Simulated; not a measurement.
Method: DFT PBE, scalar-relativistic, plane waves, PAW, and for the lanthanide a 4f-in-core norm-conserving potential. Each cell gets a short relaxation within its symmetry: 660 eV, a coarse mesh through Γ, smearing of 0.2 eV, at most 16 steps to 0.08 eV/Å and 0.8 GPa. No spin polarisation. Energies are free energies per atom, good to about 0.1 eV/atom between metallic cells, end volumes are rough, and groups of ends are read at 0.1 Å.

These relaxed cells of NdMo both derive from the fcc lattice, more or less distorted, and differ in how Nd and Mo are arranged on its sites.

Cell 1.

Space group R-3m:H (No. 166). a = 3.386 Å, b = 3.386 Å, c = 13.851 Å, α = 90.00°, β = 90.00°, γ = 120.00°
| atom | site | symmetry | x | y | z |
| --- | --- | --- | --- | --- | --- |
| Nd | 3a | -3m | 0.0000 | 0.0000 | 0.0000 |
| Mo | 3b | -3m | 0.6667 | 0.3333 | 0.8333 |

Cell 2.

Space group Pmmn:1 (No. 59). a = 3.417 Å, b = 4.188 Å, c = 6.412 Å, α = 90.00°, β = 90.00°, γ = 90.00°
```tsv
atom	site	symmetry	x	y	z
Nd	2b	mm2	0.0000	0.5000	0.1546
Mo	2b	mm2	0.0000	0.5000	0.5665
```

Question: Which of the two orders is favoured, and by what margin per atom?

Answer: Cell 2 (Pmmn) is lower; cell 1 (R-3m) lies about 0.30 eV/atom higher. Cell 2, 22.9 Å³/atom: Nd has 1 Mo at 2.64 Å, 4 Mo at 3.24 Å, 6 Nd at 3.35–3.42 Å, 1 Mo at 3.77 Å and 2 Nd at 4.19 Å; around Mo lie 1 Nd at 2.64 Å, 4 Mo at 2.83 Å, 4 Nd at 3.24 Å, 2 Mo at 3.42 Å and 1 Nd at 3.77 Å. Cell 1, 22.9 Å³/atom: Nd is surrounded by 6 Mo at 3.03 Å and 6 Nd at 3.39 Å; Mo has 6 Nd at 3.03 Å and 6 Mo at 3.39 Å. Another cell of the search lies lower still, by about 0.30 eV/atom.

Cells relaxed within their symmetry can be saddle points. Other orderings may lie lower.

The lanthanide is trivalent by construction, without f bands, f moments or other valences.

Cost: of two of the runs behind this (PBE cell relaxation; inputs of 2 to 4 atoms), the shorter took 14 s of wall time and the longer 53 s, on one thread of Intel Xeon 6975P-C (Granite Rapids). Launch command: `dft run input.yaml --threads 1 --pin off --max-ram 2816MiB --backend cpu --events-out ev --progress --plain --runs-dir out`. The hosts were shared with other jobs. The program was a development build.
